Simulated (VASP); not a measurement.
A VASP 6.6.1 single-point calculation on Li2S

INCAR

```
LASPH = .TRUE.
NBANDS = 13
ENCUT = 600
NSW = 0
ISMEAR = 0
LCHARG = .FALSE.
GGA = CA
NELM = 120
EDIFF = 1E-7
IBRION = -1
ISIF = 2
PREC = Accurate
SIGMA = 0.01
LWAVE = .FALSE.
LREAL = .FALSE.
```

KPOINTS

```
KPOINTS created by Atomic Simulation Environment
0
Gamma
8 8 8
0 0 0
```

POSCAR

```
S  Li
 1.0000000000000000
    -0.0000000000000000    2.8452942294682249    2.8452942294682249
     2.8452942294682249    0.0000000000000000    2.8452942294682249
     2.8452942294682249    2.8452942294682249   -0.0000000000000000
 S   Li
   1   2
Cartesian
 -0.0000000000000000  0.0000000000000000  0.0000000000000000
  1.4226471147341122  1.4226471147341122  1.4226471147341122
  4.2679413442023364  4.2679413442023364  4.2679413442023364
```

The recommended LDA PAW datasets give the neutral cell 12 valence electrons.

Command

```
mpirun -np 1 vasp_std
```

OSZICAR

```
N       E                     dE             d eps       ncg     rms          rms(c)
DAV:   1     0.480202917436E+02    0.48020E+02   -0.57916E+03   754   0.996E+02
DAV:   2    -0.554104576858E+01   -0.53561E+02   -0.50134E+02   902   0.201E+02
DAV:   3    -0.131547223568E+02   -0.76137E+01   -0.75605E+01  1436   0.487E+01
DAV:   4    -0.133277733131E+02   -0.17305E+00   -0.17301E+00  1001   0.103E+01
DAV:   5    -0.133317961060E+02   -0.40228E-02   -0.40227E-02  1174   0.121E+00    0.387E+00
DAV:   6    -0.130242847177E+02    0.30751E+00   -0.49238E-01   913   0.275E+00    0.281E+00
DAV:   7    -0.129911052150E+02    0.33180E-01   -0.10897E-01  1110   0.142E+00    0.164E+00
DAV:   8    -0.129896546848E+02    0.14505E-02   -0.18779E-02  1046   0.759E-01    0.695E-01
DAV:   9    -0.129892675738E+02    0.38711E-03   -0.73442E-04  1068   0.155E-01    0.453E-01
DAV:  10    -0.129892066899E+02    0.60884E-04   -0.29868E-04   904   0.929E-02    0.518E-02
DAV:  11    -0.129891994769E+02    0.72130E-05   -0.63789E-05   954   0.458E-02    0.718E-02
DAV:  12    -0.129891994602E+02    0.16639E-07   -0.52876E-06  1102   0.162E-02    0.319E-02
DAV:  13    -0.129891991975E+02    0.26270E-06   -0.70945E-07   959   0.635E-03    0.537E-03
DAV:  14    -0.129891991727E+02    0.24819E-07   -0.60714E-08   581   0.184E-03
   1 F= -.12989199E+02 E0= -.12989199E+02  d E =-.381575E-22
```

From OUTCAR

```
k-points           NKPTS =     29   k-points in BZ     NKDIM =     29   number of bands    NBANDS=     13

   NELECT =      12.0000    total number of electrons

   dimension x,y,z NGX =    32 NGY =   32 NGZ =   32
   dimension x,y,z NGXF=    64 NGYF=   64 NGZF=   64

  energy-cutoff  :      600.00
  volume of cell :       46.07
      direct lattice vectors                 reciprocal lattice vectors
     0.000000000  2.845294229  2.845294229    -0.175728751  0.175728751  0.175728751
     2.845294229  0.000000000  2.845294229     0.175728751 -0.175728751  0.175728751
     2.845294229  2.845294229  0.000000000     0.175728751  0.175728751 -0.175728751

 k-points in reciprocal lattice and weights: KPOINTS created by Atomic Simulation Env
   0.00000000  0.00000000  0.00000000       0.002
   0.12500000  0.00000000  0.00000000       0.016
   0.25000000  0.00000000  0.00000000       0.016
   0.37500000  0.00000000  0.00000000       0.016
   0.50000000  0.00000000  0.00000000       0.008
   0.12500000  0.12500000  0.00000000       0.012
   0.25000000  0.12500000  0.00000000       0.047
   0.37500000  0.12500000  0.00000000       0.047
   ...

 E-fermi :   1.4724

 k-point     1 :       0.0000    0.0000    0.0000
  band No.  band energies     occupation
      1     -41.7878      2.00000
      2     -41.7384      2.00000
      3      -9.5746      2.00000
      4       1.4081      2.00000
      5       1.4081      2.00000
      6       1.4081      2.00000
      7       5.4975      0.00000
      8       7.4251      0.00000
      9       7.4251      0.00000
     10       7.4251      0.00000
     11      12.5402      0.00000
     12      12.5402      0.00000
     13      13.5573      0.00000

 k-point     2 :       0.1250    0.0000    0.0000
  band No.  band energies     occupation
      1     -41.7858      2.00000
      2     -41.7404      2.00000
      3      -9.5176      2.00000
      4       0.7898      2.00000
      5       1.3160      2.00000
      6       1.3160      2.00000
      7       5.9313      0.00000
      8       7.6639      0.00000
      9       7.6639      0.00000
     10       7.7945      0.00000
     11      11.4920      0.00000
     12      11.4920      0.00000
     13      13.7255      0.00000

 k-point     3 :       0.2500    0.0000    0.0000
  band No.  band energies     occupation
      1     -41.7802      2.00000
      2     -41.7454      2.00000
      3      -9.3709      2.00000
      4      -0.3270      2.00000
      5       1.1179      2.00000
      6       1.1179      2.00000
      7       6.5989      0.00000
      8       7.9955      0.00000
      9       7.9955      0.00000
     10       8.6576      0.00000
     11      11.1048      0.00000
     12      11.1048      0.00000
     13      14.2206      0.00000

 k-point     4 :       0.3750    0.0000    0.0000
  band No.  band energies     occupation
      1     -41.7718      2.00000
      2     -41.7531      2.00000
      3      -9.2091      2.00000
      4      -1.2085      2.00000
      5       0.9462      2.00000
      6       0.9462      2.00000
      7       7.1336      0.00000
      8       7.9010      0.00000
      9       7.9010      0.00000
     10       9.3740      0.00000
     11      12.1674      0.00000
     12      12.1674      0.00000
     13      14.8233      0.00000

 ...

  Total       -0.7951788     -0.7951788     -0.7951788      0.0000000      0.0000000      0.0000000
  in kB      -27.6543735    -27.6543735    -27.6543735      0.0000000      0.0000000      0.0000000
  external PRESSURE =     -27.6543735 kB  Pullay stress =       0.0000000 kB

 POSITION                                       TOTAL-FORCE (eV/Angst)
 -----------------------------------------------------------------------------------
      0.00000      0.00000      0.00000        -0.000000      0.000000      0.000000
      1.42265      1.42265      1.42265         0.000000      0.000000      0.000000
      4.26794      4.26794      4.26794        -0.000000     -0.000000     -0.000000
 -----------------------------------------------------------------------------------
    total drift:                                0.000000     -0.000000      0.000000

  FREE ENERGIE OF THE ION-ELECTRON SYSTEM (eV)
  ---------------------------------------------------
  free  energy   TOTEN  =       -12.9891991727 eV

  energy  without entropy=      -12.9891991727  energy(sigma->0) =      -12.98919917
```

It converged. Results: gap between bands v and c on the k mesh 3.17 eV; least direct gap on the k mesh 4.09 eV; pressure -2.8 GPa. Band v is the last that the valence electrons fill when counted band by band, and c is the next.

On sound settings LDA gives a gap of 3.17 eV on its mesh and a pressure of -2.7 GPa for the intended cell.

The run took about 18 s on one core of a shared host (Intel Xeon Platinum 8488C) and held 0.15 GiB at most.
